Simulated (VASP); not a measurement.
# Ti, self-consistent run: which settings are enough?

Ti, P-1 (no. 2), 2 atoms in the cell. PBE; PAW potentials Ti_sv (PBE set). VASP 6.6.1. The atoms are moved at random off their ideal places.

Wanted: energy within 1 meV/atom; forces within 0.005 eV/Å; pressure within 0.1 GPa.

POSCAR:
```
Ti
1.0
    2.9500000000      0.0000000000      0.0000000000
   -1.4750000000      2.5547749412      0.0000000000
    0.0000000000      0.0000000000      4.6800000000
Ti
2
Direct
    0.6657500000      0.3264530000      0.7523150000
    0.3278420000      0.6701450000      0.2520540000
```

## FFT grids and symmetry tolerance typed by hand

| FFT grids and symmetry tolerance typed by hand | Energy less reference (meV/atom) | Forces, largest deviation (eV/Å) | Pressure (GPa) | SCF iterations | Time (s) |
|---|---|---|---|---|---|
| default | 0.0 | 0.0000 | -2.65 | 14 | 79 |
| NGX, NGY, NGZ = 26, 26, 40 | 0.0 | 0.0002 | -2.65 | 14 | 139 |
| NGX, NGY, NGZ = 16, 16, 26 | 0.0 | 0.0002 | -2.65 | 14 | 33 |
| NGX, NGY, NGZ = 14, 14, 20 | -0.2 | 0.0011 | -2.64 | 14 | 28 |
| NGX, NGY, NGZ = 12, 12, 18 | -2.6 | 0.0015 | -2.52 | 14 | 22 |
| NGXF, NGYF, NGZF = 30, 30, 46 | 0.0 | 0.0010 | -2.65 | 14 | 62 |
| NGXF, NGYF, NGZF = 58, 58, 92 | 0.0 | 0.0002 | -2.65 | 14 | 75 |
| SYMPREC = 0.001 | -0.9 | 0.0030 | -2.66 | 18 | 54 |
| SYMPREC = 1e-08 | 0.0 | 0.0000 | -2.65 | 14 | 71 |
| EWALD_CUTOFF = 2.0 | -5463.0 | 0.4789 | -35.21 | 14 | 70 |
| EWALD_CUTOFF = 8.0 | 0.0 | 0.0000 | -2.65 | 14 | 66 |

Chosen: default; NGX, NGY, NGZ = 14, 14, 20 would be accurate enough too and is faster here.

## The input

INCAR:
```
SYSTEM = Ti
ALGO     = Normal         ! electronic algorithm
EDIFF    = 1E-7           ! SCF threshold, eV
ENCUT    = 400            ! plane-wave cutoff, eV
ISIF     = 2              ! what is computed and relaxed
ISMEAR   = 1              ! smearing method
LASPH    = .True.         ! aspherical terms in the spheres
LCHARG   = .False.        ! write CHGCAR
LREAL    = .False.        ! projectors in reciprocal space
LWAVE    = .False.        ! write WAVECAR
NELM     = 100            ! most SCF steps
PREC     = Accurate       ! precision mode
SIGMA    = 0.1            ! smearing width, eV
```

KPOINTS:
```
k-points
0
Gamma
  9 9 5
```

Commands:
```
cat potpaw_PBE.64/Ti_sv/POTCAR > POTCAR
mpirun -np 1 vasp_std > vasp.out
```

The chosen input took VASP 6.6.1 79 s on 1 core (Intel Xeon Platinum 8375C @ 2.90GHz (Ice Lake)), a shared host.

## An input that fails: an FFT grid typed too coarse

It runs to its end, but against the unchanged starting input it is off by 331.0 meV/atom in the energy, 0.0291 eV/Å in the forces, 29.96 GPa in the pressure.

Changes against the starting input:
```
+ NGX = 8
+ NGY = 8
+ NGZ = 12
```
